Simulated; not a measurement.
Level of theory: DFT PBE, scalar-relativistic, plane waves, PAW. All cells share a 420 eV cutoff and Γ-centred k meshes spaced at most about 0.3 Å⁻¹ (about 0.25 or finer for metals, 2π included). No spin polarisation.

Each guess is relaxed in cell and atoms at zero pressure, on a coarse mesh first where it starts far from rest and then on a converged one. The steps can't lower the symmetry of the start, but it can rise. Energies are static (0 K, no zero-point motion).

Two unrelaxed guesses for ZnB6:

Guess 1.

```cif
data_structure
_symmetry_space_group_name_H-M 'Pm-3m'
_symmetry_Int_Tables_number 221
_cell_length_a 3.9619
_cell_length_b 3.9619
_cell_length_c 3.9619
_cell_angle_alpha 90.000
_cell_angle_beta 90.000
_cell_angle_gamma 90.000
_cell_volume 62.19
loop_
_atom_site_label
_atom_site_type_symbol
_atom_site_symmetry_multiplicity
_atom_site_Wyckoff_symbol
_atom_site_fract_x
_atom_site_fract_y
_atom_site_fract_z
_atom_site_occupancy
Zn1 Zn 1 a 0.00000 0.00000 0.00000 1
B1 B 6 f 0.20700 0.50000 0.50000 1
```

Guess 2.

```cif
data_structure
_symmetry_space_group_name_H-M 'Pm-3m'
_symmetry_Int_Tables_number 221
_cell_length_a 3.8569
_cell_length_b 3.8569
_cell_length_c 3.8569
_cell_angle_alpha 90.000
_cell_angle_beta 90.000
_cell_angle_gamma 90.000
_cell_volume 57.37
loop_
_atom_site_label
_atom_site_type_symbol
_atom_site_symmetry_multiplicity
_atom_site_Wyckoff_symbol
_atom_site_fract_x
_atom_site_fract_y
_atom_site_fract_z
_atom_site_occupancy
Zn1 Zn 1 a 0.00000 0.00000 0.00000 1
B1 B 6 f 0.19944 0.50000 0.50000 1
```

Task: Which guess leads to the lower structure, and by how much?

Result: Both fall into one structure. Guess 1: Pm-3m at 8.9 Å³/atom → Pm-3m at 10.1 Å³/atom; Guess 2: Pm-3m at 8.2 Å³/atom → Pm-3m at 10.1 Å³/atom. Conventional cell: a = 4.132 Å. Zn is surrounded by 24 B at 3.04 Å (long contacts); around B lie 1 B at 1.64 Å, 4 B at 1.76 Å, 1 B at 2.49 Å and 4 Zn at 3.04 Å.

```xyz
7
Lattice="4.1323 0.0000 0.0000 0.0000 4.1323 0.0000 0.0000 0.0000 4.1323" Properties=species:S:1:pos:R:3 pbc="T T T"
Zn    0.0000    0.0000    0.0000
B     0.8222    2.0662    2.0662
B     2.0662    0.8222    2.0662
B     3.3101    2.0662    2.0662
B     2.0662    3.3101    2.0662
B     2.0662    2.0662    0.8222
B     2.0662    2.0662    3.3101
```

Cells without such a test can be saddle points. Shaken at random and relaxed again, the end of guess 1 falls into a cell with space group P4mm (No. 99), 139 meV/atom lower and the lowest form computed, so it is a saddle point or a shallow minimum. Even the lowest of the cells shown lies +0.35 eV/atom against the elements. Some types were kept out of the candidates beforehand, so the set may lack a known form.
